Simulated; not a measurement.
# BeCd4Te: competing structures

Theory: DFT PBE, scalar-relativistic, plane waves, PAW. Settings: cutoff 420 eV, Γ-centred meshes spaced at most about 0.3 Å⁻¹, and about 0.25 Å⁻¹ or finer for metals (2π included), Gaussian smearing. No spin polarisation.

The zero of energy is the elements' standard structures at the same level; no fitted shifts are applied.

Temperature and zero-point effects are left out. The comparison covers the computed candidates alone. Spin–orbit coupling, which can matter for Te, is left out. The reference form of Te is held partly by dispersion forces, which this level lacks.

Invented guesses were relaxed alike, and ends that match in structure were merged. ΔE counts from the first row. Coordination counts Be or Cd atoms around Te (for each partner element, those within 1.25 times its shortest distance or 1.15 times the sum of covalent radii, where it is the nearest in units of that sum or under 1.3; a plus sign parts groups by distance over the sum of covalent radii; the shortest distance is added where it exceeds 1.18 times the sum of covalent radii). The ends were matched against large subsets of the Crystallography Open Database and the Materials Project, so a missing match doesn't prove that a structure is unreported.

| # | reached from | type and space group | atoms | Å³/atom | coordination | ΔE (meV/atom) | gap on mesh (eV) | in databases |
| --- | --- | --- | --- | --- | --- | --- | --- | --- |
| 1 | a cell proposed by chemical analogy | P4/nmm (No. 129) | 12 | 26.5 | Te 4 | 0 | 0.00 | no match |
| 2 | a cell proposed by chemical analogy | P3m1 (No. 156) | 6 | 24.4 | Te 3+6 | 71 | 0.00 | no match |
| 3 | CrWO4 type (Cmmm) | Cmmm (No. 65) | 6 | 28.1 | Te 6 | 170 | 0.00 | no match |
| 4 | CeCuPt4 type (P-6m2) | P-6m2 (No. 187) | 6 | 23.6 | Te 15 from 3.5 Å | 351 | 0.00 | no match |
| 5 | VCrB4 type (P6/mmm) | P6/mmm (No. 191) | 6 | 24.1 | Te 12 from 3.5 Å | 390 | 0.00 | no match |
| 6 | ZrTiMo4 type (F-43m) | F-43m (No. 216) | 6 | 23.9 | Te 12 from 3.4 Å | 486 | 0.00 | no match |

The lowest: Space group P4/nmm (No. 129), tetragonal, a = 3.875 Å, c = 21.174 Å. Around Be lie 4 Te at 2.48 Å and 4 Be at 2.74 Å; around Cd on its first site lie 5 Cd at 3.05–3.13 Å; Cd on its second site has 10 Cd at 3.08–3.27 Å and 4 Cd at 3.87 Å; Cd on its third site is surrounded by 9 Cd at 3.05–3.27 Å and 4 Cd at 3.87 Å; Te has 4 Be at 2.48 Å; 1 more site not described. Its energy over the elements is +0.02 eV/atom. The formation energy is too near zero to say whether this cell lies below the elements. An observed structure of this formula, if there is one, may be missing.

```
CELL_PARAMETERS angstrom
3.87462 0.00000 0.00000
0.00000 3.87462 0.00000
0.00000 0.00000 21.17357
ATOMIC_POSITIONS crystal
Be 0.50000 0.50000 0.00000
Be 0.00000 0.00000 0.00000
Cd 0.50000 0.00000 0.24498
Cd 0.50000 0.00000 0.39277
Cd 0.00000 0.50000 0.30851
Cd 0.00000 0.50000 0.45968
Cd 0.50000 0.00000 0.69149
Cd 0.50000 0.00000 0.54033
Cd 0.00000 0.50000 0.75502
Cd 0.00000 0.50000 0.60723
Te 0.50000 0.00000 0.92698
Te 0.00000 0.50000 0.07301
```

The second: Space group P3m1 (No. 156), trigonal, a = 3.808 Å, c = 11.634 Å. Be has 3 Te at 2.41 Å and 3 Cd at 2.86 Å; around Cd on its first site lie 3 Be at 2.86 Å and 3 Cd at 3.05 Å; Cd on its second site has 6 Cd at 3.02–3.05 Å; Te has 3 Be at 2.41 Å and 6 Cd at 3.38–3.58 Å; 2 more sites not described. Counting Be or Cd atoms around Te, the first has Te 4 and the second has Te 3+6. Cells relaxed within their symmetry can be saddle points.

```yaml
crystal:
  lattice:
    - [3.80797, 0.00000, 0.00000]
    - [-1.90398, 3.29780, 0.00000]
    - [0.00000, 0.00000, 11.63419]
  atoms:
    - { symbol: Be, position: [0.33333, 0.66667, 0.08479] }
    - { symbol: Cd, position: [0.66667, 0.33333, 0.24150] }
    - { symbol: Cd, position: [0.00000, 0.00000, 0.42275] }
    - { symbol: Cd, position: [0.33333, 0.66667, 0.60094] }
    - { symbol: Cd, position: [0.66667, 0.33333, 0.77807] }
    - { symbol: Te, position: [0.00000, 0.00000, 0.99894] }
```

Some types were kept out of the candidates beforehand, so the set may lack a known form.
